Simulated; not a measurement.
Method: DFT PBE, scalar-relativistic, plane waves, PAW. All cells share a 420 eV cutoff and Γ-centred k meshes spaced about 0.3 Å⁻¹ or finer (0.25 for metals, 2π included). No spin polarisation.

All energies are static (0 K, no zero-point motion).

Two relaxed structures of Cd₂Se₅:

A. Space group I4/m (No. 87), tetragonal, a = 7.417 Å, c = 7.038 Å. Around Cd lie 4 Se at 2.71 Å; Se on a site of symmetry m is surrounded by 1 Se at 2.60 Å and 2 Cd at 2.71 Å; Se on a site of symmetry 4/m has 4 Se at 2.60 Å.

B. Space group R-3m (No. 166), trigonal, a = 4.171 Å, c = 37.627 Å. Around Cd lie 3 Se at 2.58 Å; Se on a site of symmetry 3m is surrounded by 3 Se at 2.80 Å; Se on a second site of symmetry 3m has 3 Cd at 2.58 Å; around Se on a site of symmetry -3m lie 6 Se at 2.80 Å.

Task: Which form is favoured at zero pressure, and by what margin per atom?

Result: B is lower, by 11 meV/atom. A has space group I4/m (No. 87), 27.7 Å³/atom and no gap on its mesh; B has space group R-3m (No. 166), 27.0 Å³/atom and no gap. Counting Se atoms around Cd (those within 1.25 times the shortest such distance or 1.15 times the sum of covalent radii, 1.27 where that leaves under three), A has Cd 4 and B has Cd 3. A holds Se–Se units of three or more atoms (shortest 2.60 Å); in B the shortest Se–Se distance is 2.80 Å, near bonding range too. Both come from trial cells of a structure search, whose lowest cell (C2, 29.8 Å³/atom) lies 97 meV/atom below the lower of the two.

The k mesh leaves some 4 meV/atom of noise in the energy of each metallic cell. No dispersion correction is applied, so the spacing and binding between layers, chains or molecules are poorly described (R-3m), and this can change margins and order among such cells. The zero gap of R-3m may come from the functional, which often closes small gaps, or the cell may be a true semimetal. Cells relaxed within their symmetry can be saddle points. Some types were kept out of the candidates beforehand, so the set may lack a known form.

Run times: 3 of the runs behind this (PBE cell relaxation; inputs of 7 atoms) took 5.9 to 7.9 min of wall time each, on 1 to 4 threads of Arm Neoverse N1. Launch command of the longest: `dft run input.yaml --threads 1 --pin off --max-ram 2560MiB --backend cpu --events-out ev --progress --plain --runs-dir out`. The hosts were shared, and the program was a development build.
